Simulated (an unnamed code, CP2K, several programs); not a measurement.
Energy against volume for BaCa2Te3 as one 6-atom ordering (I4/mmm) on the rocksalt lattice, at fixed shape and fractional coordinates, computed by several methods (PBE and r2SCAN, where shown, with plane waves in the unnamed code); the cell shown is that of r2SCAN. With free coordinates or axes held, a curve is too stiff, and on another method's shape its minimum isn't the method's own volume. Space group I4/mmm (No. 139), tetragonal; conventional cell a = 4.721 Å, c = 19.758 Å, 36.70 Å³ an atom. Ca has 6 Te at 3.14–3.34 Å; Te has 5 Ca at 3.14–3.34 Å and 1 Ba at 3.42 Å; Te has 2 Ca at 3.32 Å and 4 Ba at 3.34 Å; Ba has 6 Te at 3.34–3.42 Å. The structure was generated, not taken from experiment, and needn't be the ground state; spin polarisation is off. Energies count from each curve's lowest point; fits are third-order Birch-Murnaghan.

```
Ca Te Ba
1.0
    -2.36063    2.36063    9.87886
     2.36063   -2.36063    9.87886
     2.36063    2.36063   -9.87886
Ca Te Ba
2 3 1
Direct
  0.83194 0.83194 0.00000
  0.16806 0.16806 0.00000
  0.67320 0.67320 0.00000
  0.00000 0.00000 0.00000
  0.32680 0.32680 0.00000
  0.50000 0.50000 0.00000
```

light PBE (260 eV, its own mesh), on the shape of the cell shown:
```csv
V (Å³/atom),E (meV/atom)
33.765,29.85
35.233,4.13
36.701,0.00
38.169,2.49
39.637,15.80
41.105,36.58
```
The points scatter about a smooth fit, as a low cutoff and a light mesh can make them, so no fit is quoted.

PBE/DZVP (CP2K), on the shape of the cell shown:
```csv
V (Å³/atom),E (meV/atom)
32.296,96.53
34.499,27.38
36.701,0.00
38.903,3.39
41.105,29.40
```
V₀ = 37.50 Å³ an atom and B₀ = 34 GPa.

PBE, on the shape of its own relaxed cell:

| V (Å³/atom) | E (meV/atom) |
| --- | --- |
| 34.649 | 15.52 |
| 35.755 | 3.69 |
| 36.860 | 0.00 |
| 37.966 | 3.29 |
| 39.072 | 12.53 |

V₀ = 36.86 Å³ an atom and B₀ = 34 GPa.

r2SCAN, on the shape of its own relaxed cell:

| V (Å³/atom) | E (meV/atom) |
| --- | --- |
| 34.499 | 16.98 |
| 35.600 | 4.13 |
| 36.701 | 0.00 |
| 37.802 | 3.32 |
| 38.903 | 13.03 |

V₀ = 36.73 Å³ an atom and B₀ = 36 GPa.

PBE/SZV (CP2K), on the shape of the cell shown:

| V (Å³/atom) | E (meV/atom) |
| --- | --- |
| 32.296 | 316.25 |
| 34.499 | 166.18 |
| 36.701 | 73.03 |
| 38.903 | 21.32 |
| 41.105 | 0.00 |

The lowest point is an end point, so the minimum isn't bracketed.

Wall-clock times with 6 atoms in the input, where recorded: PBE single point in the unnamed code (11 runs), 1.1 to 5.1 s each; r2SCAN single point in the unnamed code (5 runs), 9.7 to 11 s each. They ran on 2 threads of Intel Xeon 6975P-C (Granite Rapids). Each time covers all that its run computed. The hosts were shared, so the times are rough. The unnamed code was a development build.
